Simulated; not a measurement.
# What DFT gives for NaSr₄B₃N₆

```yaml
crystal:
  lattice:
    - [-3.88721, 3.79245, 3.77188]
    - [3.85377, -3.79373, 3.73971]
    - [3.79265, 3.69917, -3.77316]
  atoms:
    - { symbol: B, position: [0.00069, 0.49347, 0.50097] }
    - { symbol: B, position: [0.49834, 0.99997, 0.49554] }
    - { symbol: B, position: [0.50946, 0.50056, 0.99630] }
    - { symbol: N, position: [0.00920, 0.32671, 0.33025] }
    - { symbol: N, position: [0.32374, 0.99746, 0.32551] }
    - { symbol: N, position: [0.00909, 0.68084, 0.68056] }
    - { symbol: N, position: [0.67998, 0.00493, 0.68610] }
    - { symbol: N, position: [0.32516, 0.31812, 0.99494] }
    - { symbol: N, position: [0.67383, 0.67576, 0.99242] }
    - { symbol: Na, position: [0.00184, 0.99907, 0.00157] }
    - { symbol: Sr, position: [0.49911, 0.49769, 0.49974] }
    - { symbol: Sr, position: [0.50850, 0.99778, 0.00090] }
    - { symbol: Sr, position: [0.99815, 0.00275, 0.48980] }
    - { symbol: Sr, position: [0.00530, 0.50391, 0.99635] }
```

Method: r2SCAN, no spin polarisation; PAW, plane waves to 500 eV, 4×4×4 (shifted by 0, 0.5, 0.5 steps) mesh, gaussian occupations (width 0.0476 eV), atoms fixed.

**Electronic structure.** The gap on the k mesh is 2.70 eV; the mesh may miss the band edges, so the true gap of this level can be smaller.
**Formation energy.** -1.23 eV an atom against the elements' usual phases (free molecules for gases, crystals otherwise, with no correction for O₂ or N₂), so it is bound against them; other compounds may still compete. Relaxing would lower it.
**Forces.** The largest is on B2: 4.31 eV/Å, components (0.30, 4.29, -0.20). It makes 174° with the line to a nearest neighbour, N5 at 1.28 Å, pointing away from it.
**Stress.** The pressure is 0.4 GPa (compression positive), so with the atoms held at these fractions the cell is close to zero pressure; the forces are large, so a full relaxation may end otherwise. The principal stresses -2.6, 1.5, 2.4 GPa differ, so its shape would change too.
**Band edges.** Within 0.7 eV of the edges, the states project mainly on N p (92 %) below the gap and on Sr s (57 %) and N s (15 %) above it.

Origin: a known structure type with other elements, at an estimated volume, so it need not be a known compound. Caveats: an odd or shifted mesh can miss the band edges, so this level's true gap may be smaller; atoms or cell far from equilibrium.

The run behind this (14 atoms in its input) took 66 s (wall time) on one thread (processor not recorded). The program was a development build.
